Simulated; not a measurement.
Computed properties of TiSi2N4 (MoSi2N4-type monolayer)

All numbers come from a PAW code. Simulation only: spin-unpolarised, and no claim that this is the phase found in nature.

Structure: TiSi2N4 (MoSi2N4-type monolayer), at its r2SCAN minimum. The sheet's in-plane cell has a = 2.933 Å, b = 2.933 Å (γ = 120.0°), and its outermost atoms lie 6.71 Å apart along the normal. Ti is surrounded by 6 N at 2.03 Å and 6 Ti at 2.93 Å; N is surrounded by 1 Si at 1.74 Å and 3 Ti at 2.03 Å; Si is surrounded by 4 N at 1.74–1.76 Å; N is surrounded by 3 Si at 1.76 Å.

```
Ti N Si
1.0
     2.93282    0.00000    0.00000
    -1.46641    2.53989    0.00000
     0.00000    0.00000   37.65281
Ti N Si
1 4 2
Direct
  0.00000 0.00000 0.34526
  0.33333 0.66667 0.37513
  0.66667 0.33333 0.31539
  0.66667 0.33333 0.43434
  0.33333 0.66667 0.25618
  0.33333 0.66667 0.42128
  0.66667 0.33333 0.26924
```
Two periodic directions, a and b.

On this one geometry the levels give:
```csv
level,k mesh,gap (eV),kind,edges,least direct gap (eV)
PBE,12×12×1,0.62,indirect,Γ → M,1.59
r2SCAN,12×12×1,0.93,indirect,Γ → M,1.95
HSE06,6×6×1,1.62,indirect,Γ → M,2.77
PBE0,6×6×1,2.33,indirect,Γ → M,3.49
```
PBE: smearing of 0.02 eV; the others have fixed occupations.
Wave cutoffs: 420 eV, 500 eV (r2SCAN).

HSE06 gives an indirect gap of 1.62 eV, from Γ to M; the least direct gap is 2.77 eV at M.

r2SCAN covers 31 % of the step from PBE to HSE06, while HSE06 needs about 11 times r2SCAN's rough cost (on a coarser mesh). Among these functionals the gap stays indirect.

The meshes of the hybrids are coarse, so their gaps aren't converged to the digits shown.

Wall-clock times with 7 atoms in the input: PBE band structure, 12 s; r2SCAN single point, 23 s; PBE relaxation, 64 s; r2SCAN relaxation, 93 s; PBE0 single point, 3.4 min; HSE06 single point, 4.1 min. They ran on 4 threads of Intel Xeon at 2.5 GHz (Skylake/Cascade Lake). Launch command: `dft run input.yaml --threads 4 --pin off --max-ram 5529MiB --backend cpu --events-out ev --progress --plain --runs-dir out`. This isn't a like-for-like benchmark. The hosts were shared with other jobs. The program was a development build.
